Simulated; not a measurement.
Input

```yaml
crystal:
  lattice:
    - [0.0, 2.6201435158, 2.6201435158]
    - [2.6201435158, 0.0, 2.6201435158]
    - [2.6201435158, 2.6201435158, 0.0]
  atoms:
    - { symbol: Cr, position: [1.0, 0.0, 0.0], spin: 3.171 }
    - { symbol: Cr, position: [0.5, 0.5, 0.5], spin: -3.171 }
hamiltonian:
  xc: r2scan
  pseudopotentials:
    kind: paw
    paw:
      Cr: "pseudopotentials/Cr.paw"
basis:
  ecutwfc: 500
  fft_grid_basis: typed
kpoints:
  mp_grid: { grid: [12, 12, 12], shift: [0, 0, 0] }
magnetization:
  spin_polarized: true
scf:
  occupations: { method: fermi_dirac, width: 0.05 }
  lower_state_search: "off"
output:
  stress: true
```

and its output:

```
Engine: dft, x86_64-unknown-linux-gnu
Pseudopotentials: kind: paw
Pseudopotential: Cr, paw, valence charge 14, recommended cutoff 500 eV (meta_gga) 
Functional definition: r2SCAN
  parameter k0 = 0.174
  parameter k1 = 0.065
  parameter a1 = 4.9479
  exchange = r2scan_x(k0 = k0, k1 = k1, a1 = a1)
  correlation = r2scan_c
Crystal: 2 atoms, lattice volume = 35.975 Å³
Basis set: ecut = 500 eV, 941 PW (Γ), exchange–correlation on 120×120×120 points (64 copies of the dense FFT grid, shifted against one another)
Bands: 22, of which v1, the nominal top of the filled ones, is band 14 counted from 1 (13 counted from 0)
Symmetry: 48 space group operations
Space group: Fm-3m (ITA 225), of the structure as read, at distance tolerance 3.3e-5 Å
Magnetic group: BNS 225.121 (UNI 1623), of the structure as read, at distance tolerance 3.3e-5 Å
k-points: 72 of 1728
Non-local potential: Cr, projectors of the file, l = 0: 3, l = 1: 2, l = 2: 3, l = 3: 1
PAW form: soft (Blöchl's): semilocal exchange-correlation on the pseudo side does not see the compensation charge
PAW frozen core: Cr, regenerated for the run's functional (the file was generated under x = pbe(κ = 0.804, μ = 0.2195149727645171), c = pbe(β = 0.06672455060314922))
PAW one-centre angular grid: Cr, 590 points (default); XC on 160 Gauss nodes
Initial density: superposition of atomic densities (chi_scale 0.1, normalization cell)
Starting moments: Σ|m| = 6.342 μB on 2 of 2 sites
Starting magnetic order: antiferromagnet; a translation exchanges its spin sublattices: spin-degenerate at every k-point
Initial wavefunctions: pseudopotential atomic-orbital guess
Functional: x = r2scan, c = r2scan; τ floored in thin density (d = 2e-4 eV/Å³)
SCF iter   1: F=-6759.532532 eV  HF=-6764.077769 eV  |F-HF|=4.55e0  |Δ(HF+E_count)|=         —  Δρ=6.43e-2 (↑6.43e-2 ↓6.43e-2)  dr2=5.77e0  dr2_τ=2.28e-2  dr2_m=9.32e-3  M=0.000 μB ∫|m|=5.563 μB  β_m=0.30  ethr=3.10e-3  ⟨swp⟩=3.2  Hψ=6074  notcnv=0
spin=Collinear: Kerker preconditioning applied to the charge; magnetization (m = ρ↑ − ρ↓) channel mixes plain (no charge-response kernel on spin).
SCF iter   2: F=-6762.776009 eV  HF=-6762.924266 eV  |F-HF|=1.48e-1  |Δ(HF+E_count)|=    1.15e0  Δρ=3.76e-2 (↑3.76e-2 ↓3.76e-2)  dr2=8.03e-1  dr2_τ=1.45e-2  dr2_m=3.07e-1  M=0.000 μB ∫|m|=6.287 μB  β_m=0.30  ethr=3.10e-3  ⟨swp⟩=2.8  Hψ=3773  notcnv=0  defer=152
Mixer restart at iter 2: flushing history
spin-set hold released at iteration 2 (the charge has settled, or the pull on large starting moments outlasts its swing): the magnetisation degrees of freedom join the quasi-Newton model from the next iteration; the mixer history was flushed
SCF iter   3: F=-6763.112583 eV  HF=-6763.033408 eV  |F-HF|=7.92e-2  |Δ(HF+E_count)|=   1.09e-1  Δρ=3.51e-2 (↑3.51e-2 ↓3.51e-2)  dr2=2.58e-1  dr2_τ=7.60e-3  dr2_m=3.56e-1  M=0.000 μB ∫|m|=6.547 μB  β_m=0.30  ethr=2.87e-3  ⟨swp⟩=2.0  Hψ=2603  notcnv=0  defer=153  κ⁻¹=1.0e0(r=1)
SCF iter   4: F=-6763.286332 eV  HF=-6763.180509 eV  |F-HF|=1.06e-1  |Δ(HF+E_count)|=   1.47e-1  Δρ=2.96e-2 (↑2.96e-2 ↓2.96e-2)  dr2=3.76e-2  dr2_τ=5.75e-3  dr2_m=2.72e-1  M=0.000 μB ∫|m|=6.898 μB  β_m=0.30  ethr=9.21e-4  ⟨swp⟩=2.0  Hψ=2439  notcnv=0  defer=153  κ⁻¹=2.6e-2(r=2)
SCF iter   5: F=-6763.344747 eV  HF=-6763.352633 eV  |F-HF|=7.89e-3  |Δ(HF+E_count)|=   1.72e-1  Δρ=2.87e-3 (↑2.87e-3 ↓2.87e-3)  dr2=3.03e-3  dr2_τ=2.65e-4  dr2_m=5.62e-4  M=0.000 μB ∫|m|=7.259 μB  β_m=0.30  ethr=1.34e-4  ⟨swp⟩=2.6  Hψ=3536  notcnv=0  defer=153  κ⁻¹=7.9e-4(r=3)
SCF iter   6: F=-6763.351049 eV  HF=-6763.350511 eV  |F-HF|=5.38e-4  |Δ(HF+E_count)|=   2.12e-3  Δρ=2.80e-3 (↑2.80e-3 ↓2.80e-3)  dr2=3.54e-3  dr2_τ=1.02e-4  dr2_m=1.38e-3  M=0.000 μB ∫|m|=7.305 μB  β_m=0.30  ethr=1.08e-5  ⟨swp⟩=2.0  Hψ=3176  notcnv=0  defer=149  κ⁻¹=6.5e-4(r=4)
SCF iter   7: F=-6763.352855 eV  HF=-6763.352456 eV  |F-HF|=3.99e-4  |Δ(HF+E_count)|=   1.94e-3  Δρ=6.77e-4 (↑6.77e-4 ↓6.77e-4)  dr2=2.93e-4  dr2_τ=5.41e-6  dr2_m=8.20e-5  M=0.000 μB ∫|m|=7.330 μB  β_m=0.30  ethr=1.08e-5  ⟨swp⟩=2.0  Hψ=3459  notcnv=0  defer=149  κ⁻¹=3.7e-5(r=5)
SCF iter   8: F=-6763.352922 eV  HF=-6763.352772 eV  |F-HF|=1.50e-4  |Δ(HF+E_count)|=   3.16e-4  Δρ=8.46e-4 (↑8.46e-4 ↓8.46e-4)  dr2=3.08e-4  dr2_τ=7.94e-6  dr2_m=1.44e-4  M=0.000 μB ∫|m|=7.344 μB  β_m=0.30  ethr=1.05e-6  ⟨swp⟩=2.0  Hψ=2202  notcnv=0  defer=149  κ⁻¹=1.2e-5(r=6)
SCF iter   9: F=-6763.352942 eV  HF=-6763.352864 eV  |F-HF|=7.82e-5  |Δ(HF+E_count)|=   9.23e-5  Δρ=1.40e-4 (↑1.40e-4 ↓1.40e-4)  dr2=1.94e-5  dr2_τ=2.32e-7  dr2_m=2.06e-6  M=0.000 μB ∫|m|=7.339 μB  β_m=0.30  ethr=1.05e-6  ⟨swp⟩=2.0  Hψ=2645  notcnv=0  defer=149  κ⁻¹=2.3e-6(r=7)
SCF iter  10: F=-6763.352963 eV  HF=-6763.352868 eV  |F-HF|=9.54e-5  |Δ(HF+E_count)|=   3.88e-6  Δρ=2.16e-4 (↑2.16e-4 ↓2.16e-4)  dr2=1.32e-5  dr2_τ=4.39e-7  dr2_m=9.60e-6  M=0.000 μB ∫|m|=7.345 μB  β_m=0.30  ethr=6.94e-8  ⟨swp⟩=3.0  Hψ=2542  notcnv=0  defer=149  κ⁻¹=2.3e-6(r=8)
SCF iter  11: F=-6763.352972 eV  HF=-6763.352974 eV  |F-HF|=1.30e-6  |Δ(HF+E_count)|=   1.06e-4  Δρ=5.28e-5 (↑5.28e-5 ↓5.28e-5)  dr2=9.21e-8  dr2_τ=3.82e-8  dr2_m=8.62e-7  M=0.000 μB ∫|m|=7.343 μB  β_m=0.30  ethr=3.57e-10  ⟨swp⟩=3.0  Hψ=5671  notcnv=0  κ⁻¹=1.3e-7(r=8)
SCF iter  12: F=-6763.352973 eV  HF=-6763.352973 eV  |F-HF|=1.48e-7  |Δ(HF+E_count)|=   1.08e-6  Δρ=1.86e-5 (↑1.86e-5 ↓1.86e-5)  dr2=2.06e-7  dr2_τ=8.76e-9  dr2_m=3.01e-8  M=0.000 μB ∫|m|=7.342 μB  β_m=0.30  ethr=3.29e-10  ⟨swp⟩=4.0  Hψ=4322  notcnv=0  κ⁻¹=2.9e-8(r=8)
SCF iter  13: F=-6763.352973 eV  HF=-6763.352973 eV  |F-HF|=1.41e-7  |Δ(HF+E_count)|=   5.57e-7  Δρ=9.39e-6 (↑9.39e-6 ↓9.39e-6)  dr2=3.72e-8  dr2_τ=1.41e-9  dr2_m=1.46e-8  M=0.000 μB ∫|m|=7.342 μB  β_m=0.30  ethr=3.29e-10  ⟨swp⟩=2.1  Hψ=4764  notcnv=0  κ⁻¹=8.6e-8(r=8)
SCF iter  14: F=-6763.352973 eV  HF=-6763.352973 eV  |F-HF|=1.68e-8  |Δ(HF+E_count)|=   1.62e-7  Δρ=1.06e-5 (↑1.06e-5 ↓1.06e-5)  dr2=6.69e-8  dr2_τ=1.24e-9  dr2_m=1.73e-8  M=0.000 μB ∫|m|=7.342 μB  β_m=0.30  ethr=1.33e-10  ⟨swp⟩=3.0  Hψ=3894  notcnv=0  κ⁻¹=7.7e-8(r=8)
SCF iter  15: F=-6763.352973 eV  HF=-6763.352973 eV  |F-HF|=5.16e-10  |Δ(HF+E_count)|=   1.15e-8  Δρ=3.90e-7 (↑3.90e-7 ↓3.90e-7)  dr2=4.27e-11  dr2_τ=4.10e-12  dr2_m=1.72e-11  M=0.000 μB ∫|m|=7.342 μB  ethr=1.33e-10  ⟨swp⟩=3.0  Hψ=3552  notcnv=0
SCF 1 converged in 15 iterations: F = -6763.352973 eV  dr2 = 4.27e-11
this state was not tested for a lower state beside it, because the mixer in use, unlike msr1, does not test its closes by its own steps (another_mixer; see scf.mixing.algorithm and scf.lower_state_search)
SCF converged after 15 iterations
Magnetization: 0.0000 μB (14.0000 up, 14.0000 down)
Absolute magnetization: 7.3417 μB (∫|ρ↑−ρ↓|, with the PAW one-centre terms)
Spin contamination: 3.5232 ħ² per cell (⟨S²⟩ above its minimum at these occupations)
Per-site moments (μB) at R_I (Å): [(3.4313809407137423, 1.0808092002675), (-3.4313809407137423, 1.0808092002675)]
Free energy (F): -6763.352973 eV
Harris-Foulkes:  -6763.352973 eV  (|F-HF|=5.16e-10)
Internal energy: -6763.347635 eV  (E = F + TS)
E sigma→0 (E₀):  -6763.350304 eV
Entropy (-TS):   -0.005338 eV (-2.669 meV/atom)
Fermi energy:    11.408218 eV
--- Per-component energies (eV) ---
  E_band       = -512.060491
  E_kinetic    = 684.793163
  E_local      = -3266.211579  (includes V_loc(G=0)·N_el)
  E_nonlocal   = 174.374749
  E_hartree    = 1389.336592
  E_xc         = -269.740265
  E_vxc        = -393.280219  (∫ρ·V_xc dr)
  E_paw        = -2419.114583  (= ΣΔE_a)
  E_vpaw       = -516.156543  (= ΣTr[D̂ρ^β])
  E_aug_tail   = 0.000406  (compensation charges beyond the density's cutoff)
  E_vtau       = 25.746137  (kinetic-family band-sum trace: ∫τ·v_τ [+ j·A + Jᵃ·Aᵃ] dr)
  E_ewald      = -3056.241463
  E_core_change = -0.544655  (= ΣΔE_core)
  E_smearing   = -0.005338  (= −TS)
  E_closure    = 0.000000  (closes the sum)
  Σ components = -6763.352973   (vs F -6763.352973, Δ=0.00e0)
--- Stress (GPa, compression-positive) ---
       -5.175271       0.000000       0.000000
        0.000000      -5.175271       0.000000
        0.000000       0.000000      -5.175271
  P = ⅓ Tr σ = -5.1753 GPa (-51.753 kbar)
```

Launched by

```sh
dft run input.yaml --threads 1 --pin off --max-ram 3584MiB --backend cpu --events-out ev --progress --plain --runs-dir out
```

On 1 thread of Intel(R) Xeon(R) Platinum 8259CL CPU @ 2.50GHz (Skylake/Cascade Lake) (shared host) this took about 20 s of wall time and 20 s of CPU time.
